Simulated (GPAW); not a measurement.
# SiO (P1) in GPAW: convergence with density grid spacing (A)

Aim: find how far density grid spacing (A) must go before the results for SiO settle, at LDA. This setting moves, with any that are tied to it; all else stays.

Program: GPAW 26.7.0. These are calculated values, not measurements. Logs are shortened: lines on timing, memory, paths and dates and some standing lists are left out, and cuts for length are marked. The log counts tension as positive stress, the text compression.

**1. The cell of the first run**

The typed cell holds 2 atoms: a = 2.807 Å, b = 2.807 Å, c = 2.807 Å, α = 90.00°, β = 90.00°, γ = 90.00°.

The cell was built by a generator and needn't be a form met in nature.

The cell isn't the ideal one: atoms moved at random, drawn with an rms of 0.1 Å.

**2. With density grid spacing (A) 0.24**

run.py

```python
from ase import Atoms
from ase.dft.bandgap import bandgap
from ase.io import write
from ase.units import GPa
from gpaw import GPAW, PW

atoms = Atoms(['Si', 'O'],
              cell=[[2.80697, 0.0, 0.0],
                    [0.0, 2.80697, 0.0],
                    [0.0, 0.0, 2.80697]],
              scaled_positions=[[0.015733, 0.018804, 0.022143],
                                [0.485974, 0.491067, 0.531819]],
              pbc=True)

calc = GPAW(mode=PW(800),
            h=0.24,
            xc='LDA',
            kpts={'size': (6, 6, 6), 'gamma': True},
            occupations={'name': 'fermi-dirac', 'width': 0.05},
            nbands=13,
            convergence={'density': 1e-05, 'energy': 1e-05},
            maxiter=100,
            txt='gpaw.txt')
atoms.calc = calc
energy = atoms.get_potential_energy()
forces = atoms.get_forces()
stress = atoms.get_stress()
calc.write('gs.gpw')
write('result.traj', atoms)
print(f'Energy: {energy:.6f} eV')
print('Forces (eV/A):')
print(forces.round(4))
print('Stress (GPa):', (stress / GPa).round(3))
print('Fermi level:', round(calc.get_fermi_level(), 4), 'eV')
print(f'Gap: {bandgap(calc)[0]:.4f} eV, direct: {bandgap(calc, direct=True)[0]:.4f} eV')
```

Potentials or basis: the program's PAW data sets (release 1.2.1) made for this functional, pw.

Command:

```console
> OMP_NUM_THREADS=1 python run.py
```

Run time: 1.1 s. Hardware: 1 thread of Arm Neoverse V2, shared host; peak memory 0.11 GiB.

The input was rejected before any iteration.

**3. With density grid spacing (A) 0.2**

run.py, as its differences from that of step 2:

```diff
@@ -15,3 +15,3 @@
 calc = GPAW(mode=PW(800),
-            h=0.24,
+            h=0.2,
             xc='LDA',
```

Potentials or basis: the program's PAW data sets (release 1.2.1) made for this functional, pw.

Command:

```console
> OMP_NUM_THREADS=1 python run.py
```

Wall time 15 s (1 thread of Arm Neoverse V2, shared host); peak memory 0.18 GiB.

What came out:

| Quantity | Value |
| --- | --- |
| Free energy | -12.1779 eV |
| Pressure | -6.2 GPa |
| Largest force | 0.898 eV/Å |
| Band gap on the k mesh | none (metal or under the smearing width) |

**4. With density grid spacing (A) 0.17**

run.py, as its differences from that of step 3:

```diff
@@ -15,3 +15,3 @@
 calc = GPAW(mode=PW(800),
-            h=0.2,
+            h=0.17,
             xc='LDA',
```

Command:

```console
> OMP_NUM_THREADS=1 python run.py
```

Run time: 22 s. Hardware: 1 thread of Arm Neoverse V2, shared host; peak memory 0.18 GiB.

What came out:

| Property | Result |
| --- | --- |
| Free energy | -12.1721 eV |
| Pressure | -6.3 GPa |
| Largest force | 0.871 eV/Å |
| Band gap on the k mesh | none (metal or under the smearing width) |

**5. With density grid spacing (A) 0.15**

run.py, as its differences from that of step 4:

```diff
@@ -15,3 +15,3 @@
 calc = GPAW(mode=PW(800),
-            h=0.17,
+            h=0.15,
             xc='LDA',
```

Command:

```console
> OMP_NUM_THREADS=1 python run.py
```

It took 19 s on 1 thread of Arm Neoverse V2, shared host; peak memory 0.18 GiB.

It converged, with:

* Free energy: -12.1720 eV
* Pressure: -6.3 GPa
* Largest force: 0.870 eV/Å
* Band gap on the k mesh: none (metal or under the smearing width)

**6. With density grid spacing (A) 0.13**

run.py, as its differences from that of step 5:

```diff
@@ -15,3 +15,3 @@
 calc = GPAW(mode=PW(800),
-            h=0.15,
+            h=0.13,
             xc='LDA',
```

Potentials or basis: the program's PAW data sets (release 1.2.1) made for this functional, pw.

Command:

```console
> OMP_NUM_THREADS=1 python run.py
```

Wall time 33 s (1 thread of Arm Neoverse V2, shared host); peak memory 0.18 GiB.

The run converged. Its results:

```
Free energy            : -12.1720 eV
Pressure               : -6.3 GPa
Largest force          : 0.870 eV/Å
Band gap on the k mesh : none (metal or under the smearing width)
```

**7. With density grid spacing (A) 0.11**

run.py, as its differences from that of step 6:

```diff
@@ -15,3 +15,3 @@
 calc = GPAW(mode=PW(800),
-            h=0.13,
+            h=0.11,
             xc='LDA',
```

Command:

```console
> OMP_NUM_THREADS=1 python run.py
```

Wall time 47 s (1 thread of Arm Neoverse V2, shared host); peak memory 0.19 GiB.

Results (log left out):

| Item | Value |
| --- | --- |
| Free energy | -12.1720 eV |
| Pressure | -6.3 GPa |
| Largest force | 0.870 eV/Å |
| Band gap on the k mesh | none (metal or under the smearing width) |

**8. With density grid spacing (A) 0.09**

run.py, as its differences from that of step 7:

```diff
@@ -15,3 +15,3 @@
 calc = GPAW(mode=PW(800),
-            h=0.11,
+            h=0.09,
             xc='LDA',
```

Potentials or basis: the program's PAW data sets (release 1.2.1) made for this functional, pw.

Command:

```console
> OMP_NUM_THREADS=1 python run.py
```

gpaw.txt:

```text
__  _  _
 | _ |_)|_||  |
 |__||  | ||/\| - 26.7.0

Input parameters:
  mode=PW(ecut=800.0),
  convergence={'density': 1e-05, 'energy': 1e-05},
  h=0.09,
  kpts=MonkhorstPack(size=(6, 6, 6), gamma=True),
  maxiter=100,
  nbands=13,
  occupations=Occupations(name='fermi-dirac', width=0.05),
  xc=XC(name='LDA')

Diagonalizing LCAO Hamiltonian
Converting LCAO to pw mode
   .------.
  /|      |
 * | O    |
 | .------.
 |/      /
 Si-----*

Atoms  # Å, Bohr magnetons
|   | symbol |        x |        y |        z |    initial magnetic moments |
|---|--------|----------|----------|----------|-----------------------------|
| 0 |     Si | 0.044162 | 0.052782 | 0.062155 | ( 0.0000,  0.0000,  0.0000) |
| 1 |      O | 1.364114 | 1.378410 | 1.492800 | ( 0.0000,  0.0000,  0.0000) |

Unit cell  # Å
| periodic |        x |        y |        z |  lengths |    angles |
|----------|----------|----------|----------|----------|-----------|
|      yes | 2.806970 | 0.000000 | 0.000000 | 2.806970 | 90.000000 |
|      yes | 0.000000 | 2.806970 | 0.000000 | 2.806970 | 90.000000 |
|      yes | 0.000000 | 0.000000 | 2.806970 | 2.806970 | 90.000000 |

Number of symmetries: 1
Symmetry operations  # r_c * U_cc + t_c -> r_c
|   | kind |            matrix            |
|---|------|------------------------------|
| 0 |  E   |  1, 0, 0,  0, 1, 0,  0, 0, 1 |

BZ-sampling:
  Number of BZ points: 216
  Number of IBZ points: 112

  Monkhorst-Pack size: [6, 6, 6]
  Monkhorst-Pack shift: [0.08333333333333333, 0.08333333333333333, 0.08333333333333333]

K-points  # in reciprocal-cell coordinates
|     |                                coordinates |     weight |
|-----|--------------------------------------------|------------|
|   0 | (  0.00000000,   0.00000000,   0.00000000) | 0.00462963 |
|   1 | (  0.00000000,   0.00000000,   0.16666667) | 0.00925926 |
|   2 | (  0.00000000,   0.00000000,   0.33333333) | 0.00925926 |
|   3 | (  0.00000000,   0.00000000,   0.50000000) | 0.00462963 |
|   4 | (  0.00000000,   0.16666667,  -0.33333333) | 0.00925926 |
|   5 | (  0.00000000,   0.16666667,  -0.16666667) | 0.00925926 |
|   6 | (  0.00000000,   0.16666667,   0.00000000) | 0.00925926 |
[... 90 lines left out ...]
  SVD Regularization: 0.005
  Good broyden scale: 1.0
  Trust region scale: 1.0
  Backstep threshold: 4.0
  History deletion threshold: 6.0
  Fourier metric: weight=20.0, sigma=0.015

occupation numbers:
  Fermi-Dirac:
    width: 0.0500  # eV

poisson solver:
  ecut: 6400.0  # eV

xc functional:
  name: None

convergence criteria:
- Maximum integral of absolute [dens]ity change: 1e-05 electrons / valence electron
- Maximum [total energy] change in last 3 cyles: 1e-05 eV / valence electron
- Maximum integral of absolute [eigenst]ate change: 4e-08 eV^2 / valence electron
maximum number of iterations: 100

SCF iterations
|iter     | |      energy | eigst |  dens |
|---------|-|-------------|-------|-------|
|iter:   1| |  -13.293102 | +0.26 |       |
|iter:   2| |  -12.914171 | -2.39 | -0.80 |
|iter:   3| |  -12.188592 | -1.66 | -0.88 |
|iter:   4| |  -12.175864 | -3.23 | -1.54 |
|iter:   5| |  -12.169710 | -3.60 | -1.74 |
|iter:   6| |  -12.169673 | -5.61 | -2.70 |
|iter:   7| |  -12.169662c| -6.18 | -3.06 |
|iter:   8| |  -12.169665c| -8.10c| -4.03 |
|iter:   9| |  -12.169665c| -8.32c| -4.71 |
|iter:  10| |  -12.169665c| -9.45c| -5.38c|

Converged in 10 steps
Energy contributions relative to reference atoms: (reference = -9886.621251)

Energy contributions:
  Kinetic:           8.479170
  Coulomb:          -8.387212
  Zero:              0.204826
  External:          0.000000
  Xc:              -12.464155
  Entropy:          -0.004587
  Spinorbit:         0.000000
  ----------------------------
  Free energy:     -12.171958
  Extrapolated:    -12.169665

dipole moment: (-5.966217, -5.908687, -5.822532)  # |e|*Ang

Fermi level: 7.777
Eigenvalues  # (at kpt = [0.000, 0.000, 0.000])
| band index |      eig [eV] | occ [0-2] |
|------------|---------------|-----------|
|          0 |       -11.786 |     2.000 |
|          1 |         1.090 |     2.000 |
|          2 |         4.528 |     2.000 |
|          3 |         4.545 |     2.000 |
|          4 |         4.570 |     2.000 |
|          5 |        13.674 |     0.000 |
|          6 |        13.732 |     0.000 |
|          7 |        15.939 |     0.000 |
|          8 |        16.007 |     0.000 |
|          9 |        16.019 |     0.000 |
|         10 |        26.939 |     0.000 |
|         11 |        26.948 |     0.000 |
|         12 |        26.981 |     0.000 |

No gap
No difference between direct/indirect transitions

Forces  # eV/Ang
|        x |        y |        z |
|----------|----------|----------|
|  0.61854 |  0.57737 | -0.20299 |  # Si   0
| -0.61856 | -0.57739 |  0.20299 |  # O    1

Stress tensor  # eV/Ang^3
|         x |         y |         z |
|-----------|-----------|-----------|
|  0.038529 |  0.004340 | -0.001476 |
|  0.004340 |  0.038802 | -0.001371 |
| -0.001476 | -0.001371 |  0.040408 |

# Writing to gs.gpw (mode='')
```

Run time: 52 s. Hardware: 1 thread of Arm Neoverse V2, shared host; peak memory 0.2 GiB.

Results:

```
Free energy            : -12.1720 eV
Pressure               : -6.3 GPa
Largest force          : 0.870 eV/Å
Band gap on the k mesh : none (metal or under the smearing width)
```

**9. Summary**

| density grid spacing (A) | energy less the tightest run, at zero smearing (meV/atom) | pressure (GPa) | largest force (eV/Å) | SCF cycles | CPU time (s) | peak memory (GiB) |
| --- | --- | --- | --- | --- | --- | --- |
| 0.24 | refused | - | - | - | - | - |
| 0.2 | -2.96 | -6.16 | 0.898 | 10 | 15 | 0.18 |
| 0.17 | -0.07 | -6.28 | 0.871 | 10 | 22 | 0.18 |
| 0.15 | 0.00 | -6.29 | 0.870 | 10 | 19 | 0.18 |
| 0.13 | 0.00 | -6.29 | 0.870 | 10 | 33 | 0.18 |
| 0.11 | 0.00 | -6.29 | 0.870 | 10 | 47 | 0.19 |
| 0.09 | 0.00 | -6.29 | 0.870 | 10 | 52 | 0.2 |

Against the tightest run, the energy stays within 1 meV/atom from 0.17 on; the pressure stays within 0.1 GPa from 0.17 on; the largest force stays within 0.005 eV/Å from 0.17 on. The tightest run that finished is the yardstick and may itself not be fully converged.

Caveats: all runs use coarse meshes.
